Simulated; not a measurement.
The elements of this relaxed trial crystal are hidden behind letters.

```
lattice vectors (Å)
   3.3696    0.0000    0.0000
  -1.6848    2.9181    0.0000
   0.0000    0.0000    6.4977
fractional positions
X 0.0000 0.0000 0.0000
Z 0.0000 0.0000 0.5000
Q 0.3333 0.6667 0.7447
Q 0.6667 0.3333 0.2553
```

The calculation used an electronic-structure code, DFT PBE, scalar-relativistic, plane waves, PAW. The final run on the 4-atom cell used 420 eV, a Γ-centred 15×15×8 mesh, 0.10 eV smearing and no spin polarisation.

```
Space group                                : P-3m1 (No. 164)
Conventional cell                          : a = 3.370 Å, c = 6.498 Å
Volume per atom                            : 15.97 Å³
Density                                    : 6.55 g/cm³
Energy over the elements                   : −1.13 eV/atom
Gap on the 15×15×8 mesh of the 4-atom cell : 0 eV (a metal)
```

Energies are uncorrected and count from the elements' standard states at the same level.

Task: X is an s-block element of period 2, Z is a d-block element of period 6 and Q is a p-block element of period 3. Which elements are they?

Result: X = Li, Z = Ta, Q = S, so the formula is LiTaS2. Density times volume gives a mean mass of 6.55 × 15.97/1.6605 = 63.0 u per atom, and this set has 63.0 u. Li has 6 S at 2.56 Å and 2 Ta at 3.25 Å; Ta is surrounded by 6 S at 2.51 Å and 2 Li at 3.25 Å; S has 3 Ta at 2.51 Å and 3 Li at 2.56 Å. Other sets within the hints have nearly the same mass, so mass alone doesn't settle it; this one was computed.

These runs have no spin–orbit coupling, which can matter for Ta. Symmetry constrained the relaxation, so the result can be a saddle point.

Wall times with 4 atoms in the input, where recorded: PBE single point, 1.9 s; PBE cell relaxation, 92 s. They ran on one thread of Arm Neoverse V2. Launch command: `dft run input.yaml --threads 1 --pin off --max-ram 2048MiB --backend cpu --events-out ev --progress --plain --runs-dir out`. The times give a sense of scale, and aren't a controlled comparison. The hosts were shared, and the program was a development build.
